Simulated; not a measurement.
Structure relaxation of Sn₃O₂

Computed with DFT PBE, scalar-relativistic, plane waves, PAW. Cutoff 420 eV, Γ-centred k mesh, Gaussian smearing, no spin polarisation in the final step.

Sn₃O₂ was placed on the sites of a reported Mg3P2 cell (Pn-3m, No. 224), with O in place of P, Sn in place of Mg, at a guessed volume.

```yaml
crystal:
  lattice:
    - [5.95970, 0.00000, 0.00000]
    - [0.00000, 5.95970, 0.00000]
    - [0.00000, 0.00000, 5.95970]
  atoms:
    - { symbol: Sn, position: [0.00000, 0.50000, 0.50000] }
    - { symbol: Sn, position: [0.00000, 0.50000, 0.00000] }
    - { symbol: Sn, position: [0.50000, 0.00000, 0.50000] }
    - { symbol: Sn, position: [0.00000, 0.00000, 0.50000] }
    - { symbol: Sn, position: [0.50000, 0.00000, 0.00000] }
    - { symbol: Sn, position: [0.50000, 0.50000, 0.00000] }
    - { symbol: O, position: [0.25000, 0.25000, 0.25000] }
    - { symbol: O, position: [0.25000, 0.75000, 0.75000] }
    - { symbol: O, position: [0.75000, 0.75000, 0.25000] }
    - { symbol: O, position: [0.75000, 0.25000, 0.75000] }
```

Steps on the 6×6×6 mesh (10 atoms). 5 of 7 steps are shown, and the free energy counts from the last. Trial steps that were taken back and renewals of the plane-wave basis can be among the rows.

| step | ΔF (meV/atom) | V (Å³/atom) | P (GPa) |
| --- | --- | --- | --- |
| 1 | 12.9 | 21.17 | 3.63 |
| 2 | 18.7 | 23.67 | -3.26 |
| 3 | 2.4 | 22.36 | -0.16 |
| 5 | 0.0 | 22.31 | 0.15 |
| 7 | 0.0 | 22.36 | 0.01 |

A final relaxation ran on a 6×6×6 mesh. The relaxed crystal, Pn-3m (No. 224):

```
Sn O
1.0
     6.06986    0.00000    0.00000
     0.00000    6.06986    0.00000
     0.00000    0.00000    6.06986
Sn O
6 4
Direct
  0.00000 0.50000 0.50000
  0.00000 0.50000 0.00000
  0.50000 0.00000 0.50000
  0.00000 0.00000 0.50000
  0.50000 0.00000 0.00000
  0.50000 0.50000 0.00000
  0.25000 0.25000 0.25000
  0.25000 0.75000 0.75000
  0.75000 0.75000 0.25000
  0.75000 0.25000 0.75000
```

| Property | Result |
| --- | --- |
| Volume per atom | 22.36 Å³ |
| Density | 5.76 g/cm³ |
| Energy over the elements | -0.14 eV/atom |
| Gap on the 6×6×6 mesh | 0 eV (a metal) |

The zero of energy is the elements' standard structures at the same level (O₂ as a molecule); no fitted shifts are applied.

The final run used a 6×6×6 mesh on its 10-atom cell and 0.10 eV smearing. For metals, differences of a few meV/atom aren't resolved.

A structure relaxed within its symmetry needn't be a true minimum.

Cost: 2 runs of about 2.2 core-minutes in all, on Intel Xeon Platinum 8375C (Ice Lake) (shared hosts).